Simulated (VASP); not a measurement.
SiS2, 9 atoms in the cell. It takes space group Im-3m (No. 229, cubic). Conventional cell: a = 8.816 Å, b = 8.816 Å, c = 8.816 Å, α = 90.00°, β = 90.00°, γ = 90.00°. Si (site symmetry 4/mmm) has 4 S at 2.20 Å as nearest neighbours. S (site symmetry -4m2) has 2 Si at 2.20 Å as nearest neighbours. The cell was built by a generator and needn't be a form met in nature.

| Item | Value |
| --- | --- |
| Program | VASP 6.6.1 |
| Task | relaxation of cell and atoms |
| Functional | PBE |
| Potentials or basis | VASP PAW PBE potentials, release 64 (Si, S) |
| Cutoff | 600 eV |
| k mesh | 6 × 6 × 6 |
| Occupations | gaussian, width 0.1 eV |
| Spin | no spin polarisation |
| Dipole correction | no |
| Further INCAR settings | ALGO = Normal; EDIFF = 1e-06; IBRION = 2; EDIFFG = -0.01; NSW = 100; ISIF = 3 |

Potentials or basis: VASP PAW PBE potentials, release 64 (Si, S).

Command:

```sh
$ cat potpaw_PBE.64/Si/POTCAR potpaw_PBE.64/S/POTCAR > POTCAR
$ mpirun -np 1 vasp_std > vasp.out
```

Hardware: 1 thread of Intel(R) Xeon(R) Platinum 8488C (Sapphire Rapids), on a shared host.

Problem. How long does it take, and how much memory?

Solution. Run time: 8.6 min on 1 thread of Intel(R) Xeon(R) Platinum 8488C (Sapphire Rapids), on a shared host, peak memory 0.66 GiB. Counts: scf iterations 24, k points 16, ion steps 2.
